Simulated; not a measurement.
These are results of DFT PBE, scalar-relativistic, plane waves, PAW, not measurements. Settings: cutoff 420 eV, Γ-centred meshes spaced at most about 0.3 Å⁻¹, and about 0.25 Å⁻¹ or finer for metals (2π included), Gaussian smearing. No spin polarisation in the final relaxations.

Temperature and zero-point effects are left out. All come from trial cells, and lower structures may exist.

Problem. These unrelaxed guesses for CdBi3O are each relaxed within their symmetry. Order them by the energy at which they end, lowest first.
A.

Space group R-3m:H (No. 166). a = 6.793 Å, b = 6.793 Å, c = 8.407 Å, α = 90.00°, β = 90.00°, γ = 120.00°
```
atom  site  symmetry       x       y       z
  Cd    3a       -3m  0.0000  0.0000  0.0000
  Bi    9e      .2/m  0.0000  0.5000  0.0000
   O    3b       -3m  0.3333  0.6667  0.1667
```

B.

Space group P4/mmm (No. 123). a = 4.527 Å, b = 4.527 Å, c = 7.422 Å, α = 90.00°, β = 90.00°, γ = 90.00°
```json
{"atom": "Cd", "site": "1b", "symmetry": "4/mmm", "x": "0.0000", "y": "0.0000", "z": "0.5000"}
{"atom": "Bi", "site": "2g", "symmetry": "4mm", "x": "0.0000", "y": "0.0000", "z": "0.7837"}
{"atom": "Bi", "site": "1c", "symmetry": "4/mmm", "x": "0.5000", "y": "0.5000", "z": "0.0000"}
{"atom": "O", "site": "1a", "symmetry": "4/mmm", "x": "0.0000", "y": "0.0000", "z": "0.0000"}
```

C.

Space group Pm-3m (No. 221). a = 4.675 Å, b = 4.675 Å, c = 4.675 Å, α = 90.00°, β = 90.00°, γ = 90.00°
```csv
atom,site,symmetry,x,y,z
Cd,1b,m-3m,0.5000,0.5000,0.5000
Bi,3d,4/mm.m,0.5000,0.0000,0.0000
O,1a,m-3m,0.0000,0.0000,0.0000
```

Solution. B (ends in P4/mmm, 0 meV/atom), A (ends in R-3m, 33 meV/atom), C (ends in Pm-3m, antiperovskite type, 59 meV/atom).

Spin–orbit coupling, which can matter for Bi, is left out. A magnetic state wasn't ruled out in cells without spin, among them Pm-3m. Cells relaxed within their symmetry can be saddle points. Some types were kept out of the candidates beforehand, so the set may lack a known form.

Time and hardware: 3 of the runs behind this (PBE cell relaxation; inputs of 5 atoms) took 57 s to 3.4 min of wall time each, on one thread of Intel Xeon at 2.7 GHz. Launch command: `dft run input.yaml --threads 1 --pin off --max-ram 2560MiB --backend cpu --events-out ev --progress --plain --runs-dir out`. The hosts were shared, so the times are rough. The program was a development build.
